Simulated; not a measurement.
Theory: DFT PBE, scalar-relativistic, plane waves, PAW. Settings: cutoff 420 eV, Γ-centred meshes spaced at most about 0.3 Å⁻¹, and about 0.25 Å⁻¹ or finer for metals (2π included), Gaussian smearing. No spin polarisation in the final relaxations.

Each of these unrelaxed guesses is relaxed in cell and atoms within its symmetry. A guess keeps its type if space group and coordination stay and the shape of the cell changes little (axis ratios within about 15 %, angles within 6°); the volume may change.

1. Si2Br

```
Si Br
1.0
     2.51909    1.45440    3.05475
    -2.51909    1.45440    3.05475
     0.00000   -2.90880    3.05475
Si Br
2 1
Direct
  0.80616 0.80616 0.80616
  0.19384 0.19384 0.19384
  0.00000 0.00000 0.00000
```

2. Ta3S5

```
Ta S
1.0
     6.08630    0.00000    0.00000
    -3.04315    5.27089    0.00000
     0.00000    0.00000    9.60327
Ta S
3 5
Cartesian
  3.0432 0.0000 0.0000
  -1.5216 2.6354 0.0000
  1.5216 2.6354 0.0000
  3.0432 0.0000 4.8016
  -1.5216 2.6354 4.8016
  1.5216 2.6354 4.8016
  0.0000 0.0000 6.4428
  0.0000 0.0000 3.1604
```

3. AlIn3

```
Al In
1.0
     7.03813    0.00000    0.00000
    -3.51907    6.09520    0.00000
     0.00000    0.00000    5.72015
Al In
2 6
Direct
  0.66667 0.33333 0.25000
  0.33333 0.66667 0.75000
  0.16876 0.33752 0.25000
  0.16876 0.83124 0.25000
  0.66248 0.83124 0.25000
  0.33752 0.16876 0.75000
  0.83124 0.16876 0.75000
  0.83124 0.66248 0.75000
```

4. Mg3ZnS4

```
Mg Zn S
1.0
    -2.71490    2.71490    5.42980
     2.71490   -2.71490    5.42980
     2.71490    2.71490   -5.42980
Mg Zn S
3 1 4
Direct
  0.75000 0.25000 0.50000
  0.25000 0.75000 0.50000
  0.50000 0.50000 0.00000
  0.00000 0.00000 0.00000
  0.50000 0.00000 0.50000
  0.00000 0.50000 0.50000
  0.25000 0.25000 0.00000
  0.75000 0.75000 0.00000
```

Question: Which guesses survive the relaxation?

Answer: Guesses 3 and 4 keep their type.

| guess | kept | start group | end group | V start (Å³/atom) | V end | b/a and c/a, end over start | nearest neighbours start | nearest neighbours end |
| --- | --- | --- | --- | --- | --- | --- | --- | --- |
| 1 | no | R-3m | R-3m | 22.4 | 25.4 | 1.00, 2.44 | Br 2, Si 1 | Br 2, Si 4 |
| 2 | no | P6/mmm | P6/mmm | 38.5 | 19.4 | 1.00, 0.47 | S 7/8, Ta 4 | S 1/2, Ta 2 |
| 3 | yes | P6_3/mmc | P6_3/mmc | 30.7 | 25.1 | 1.00, 1.01 | Al 12, In 12 | Al 12, In 12 |
| 4 | yes | I4/mmm | I4/mmm | 20.0 | 17.6 | 1.00, 1.00 | Mg 6, S 6, Zn 6 | Mg 6, S 6, Zn 6 |

Neighbours count within 15 % of an atom's shortest distance; end groups are read at 0.02 Å (0.05 Å in metals).

Spin–orbit coupling, which can matter for Ta, is left out. In Si2Br R-3m, Ta3S5 P6/mmm an odd number of electrons in the primitive cell allows no gap without spin; a larger cell or a magnetic state could open one. A magnetic state wasn't ruled out in cells without spin, among them Si2Br R-3m, Ta3S5 P6/mmm. Cells relaxed within their symmetry can be saddle points.

In counts of neighbours, a slash parts the counts of unlike sites.

Run times: 4 of the runs behind this (PBE cell relaxation; inputs of 3 to 8 atoms) took 18 to 52 s of wall time each, on one thread of Arm Neoverse V2 or Intel Xeon 6975P-C (Granite Rapids). Launch command: `dft run input.yaml --threads 1 --pin off --max-ram 2560MiB --backend cpu --events-out ev --progress --plain --runs-dir out`. The hosts were shared with other jobs. The program was a development build.
